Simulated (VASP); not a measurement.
# F₂: convergence, ionisation energy of a molecule

F₂, molecule in box, 2 atoms in the cell. R2SCAN; PAW potentials F (PBE set). VASP 6.6.1.

Wanted: vertical ionisation energy within 0.03 eV.

Starting geometry: molecule relaxed first with the same functional.

POSCAR of the starting run:
```
F
1.0
   11.2000000000      0.0000000000      0.0000000000
    0.0000000000     11.2000000000      0.0000000000
    0.0000000000      0.0000000000     11.2000000000
F
2
Direct
    0.4465701307      0.5194301350      0.4729999733
    0.5534298693      0.4805698650      0.5270000267
```

## Vacuum between images (Å)

| Vacuum between images (Å) | Vertical ionisation energy (eV) |
|---|---|
| 4 | 15.594 |
| 6 | 15.597 |
| 8 | 15.598 |
| 10 | 15.598 |
| 13 (reference) | 15.598 |
| 16 | ran out of time |

## Question

The rows run from the loosest to the tightest. For each series: choose the loosest value from which every tighter one stays within half of the tolerance.

## Answer

- vacuum between images (Å): 4

## All choices together

| Input | Vertical ionisation energy (eV) |
|---|---|
| no correction for the charge (naive) | 13.720 |
| chosen settings | 15.594 |
| reference settings throughout | 15.598 |

The chosen settings stay within the tolerance of the reference run, but the reference itself isn't shown to be converged in: Cutoff ENCUT (eV), SCF threshold EDIFF (eV).

## The input

INCAR.step1:
```
PREC     = Accurate       # precision mode
ENCUT    = 525            # plane-wave cutoff, eV
EDIFF    = 1E-6           # SCF threshold, eV
ISMEAR   = 0              # smearing method
SIGMA    = 0.01           # smearing width, eV
LREAL    = False          # projectors in reciprocal space
LASPH    = True           # aspherical terms in the spheres
ALGO     = Normal         # electronic algorithm
NELM     = 120            # most SCF steps
LWAVE    = False          # write WAVECAR
LCHARG   = False          # write CHGCAR
METAGGA  = R2SCAN         # meta-GGA
LMIXTAU  = True         
ISYM     = 0            
IDIPOL   = 4            
DIPOL    = 0.5 0.5 0.5  
LDIPOL   = True          
```

INCAR.step2, as INCAR.step1 but for:
```
- NELM = 120
+ NELM = 200
+ ISPIN = 2
+ MAGMOM = 0.50 0.50
+ NUPDOWN = 1
+ NELECT = 13.0
```

KPOINTS:
```
Automatic mesh
0
Gamma
  1 1 1
  0 0 0
```

POSCAR:
```
F
1.0
    5.2000000000      0.0000000000      0.0000000000
    0.0000000000      5.2000000000      0.0000000000
    0.0000000000      0.0000000000      5.2000000000
F
2
Direct
    0.3849202816      0.5418495215      0.4418460962
    0.6150797184      0.4581504785      0.5581539038
```

Commands (each step's output is kept before the next begins):
```
cat potpaw_PBE.64/F/POTCAR > POTCAR
cp INCAR.step1 INCAR
mpirun -np 4 vasp_gam > vasp.out
rm WAVECAR CHG
cp INCAR.step2 INCAR
mpirun -np 4 vasp_gam > vasp.out
```

The chosen input took VASP 6.6.1 38 s on 4 cores (Intel Xeon Platinum 8259CL @ 2.50GHz (Skylake/Cascade Lake)), a shared host.

## An input that fails: EPSILON of water typed for a molecule in vacuum

It runs to its end, but against the unchanged starting input it is off by 1.801 eV in the vertical ionisation energy.

Changes against the starting input:
```
(all steps)
+ EPSILON = 78.4
```
